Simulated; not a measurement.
Structure: SnSe (GeS-type puckered monolayer), at its r2SCAN minimum. The sheet's in-plane cell has a = 4.606 Å, b = 4.161 Å (γ = 90.0°), and its outermost atoms lie 2.92 Å apart along the normal. Around Sn lie 3 Se at 2.70–2.80 Å; around Se lie 3 Sn at 2.70–2.80 Å.

```yaml
crystal:
  lattice:
    - [4.60571, 0.00000, 0.00000]
    - [0.00000, 4.16116, 0.00000]
    - [0.00000, 0.00000, 28.96767]
  atoms:
    - { symbol: Sn, position: [0.09828, 0.00000, 0.37827] }
    - { symbol: Se, position: [0.50172, 0.50000, 0.36956] }
    - { symbol: Sn, position: [0.59828, 0.50000, 0.27763] }
    - { symbol: Se, position: [0.00172, 0.00000, 0.28634] }
```
Periodic in the plane only; c spans the vacuum.

3 runs of a PAW code on this cell differ in the functional (and in the settings that go with it). Levels are in eV from each run's valence top; v1 is the last filled band, c1 the first empty one.

Run A, mean stress +0.6 N/m (compression positive):
```tsv
point	v2	v1	c1	c2
Γ	-1.52	-0.17	1.50	2.98
X	-0.35	-0.35	1.72	1.72
S	-1.39	-1.39	3.21	3.21
Y	-0.76	-0.76	1.46	1.46
```

Run B, mean stress -1.8 N/m (compression positive):
```tsv
point	v2	v1	c1	c2
Γ	-1.48	-0.15	1.47	2.92
X	-0.38	-0.38	1.64	1.64
S	-1.37	-1.37	3.17	3.17
Y	-0.78	-0.78	1.38	1.38
```

Run C, mean stress 0.0 N/m (compression positive):
```tsv
point	v2	v1	c1	c2
Γ	-1.66	-0.22	1.77	3.30
X	-0.33	-0.33	2.01	2.01
S	-1.49	-1.49	3.52	3.52
Y	-0.78	-0.78	1.75	1.75
```

Problem. Match the runs to LDA, PBE, r2SCAN.

Solution. A is PBE, B is LDA, C is r2SCAN. In order of the gap: LDA 1.11, PBE 1.20, r2SCAN 1.48 eV. The stress vanishes for r2SCAN, which relaxed the cell.

No spin polarisation. The prototype was imposed, so other structures may be more stable.

No spin-orbit coupling is included; it can move band edges with weight on the heavy atoms by tenths of an eV.

Wall time of the runs with 4 atoms in the input: LDA single point, 13 s; PBE band structure, 15 s; r2SCAN single point, 26 s; PBE relaxation, 51 s; r2SCAN relaxation, 2.5 min. They ran on 4 threads of Arm Neoverse V1. Launch command: `dft run input.yaml --threads 4 --pin off --max-ram 7372MiB --backend cpu --events-out ev --progress --plain --runs-dir out`. Each time covers all that its run computed. The hosts were shared, so the times are rough. The program was a development build.
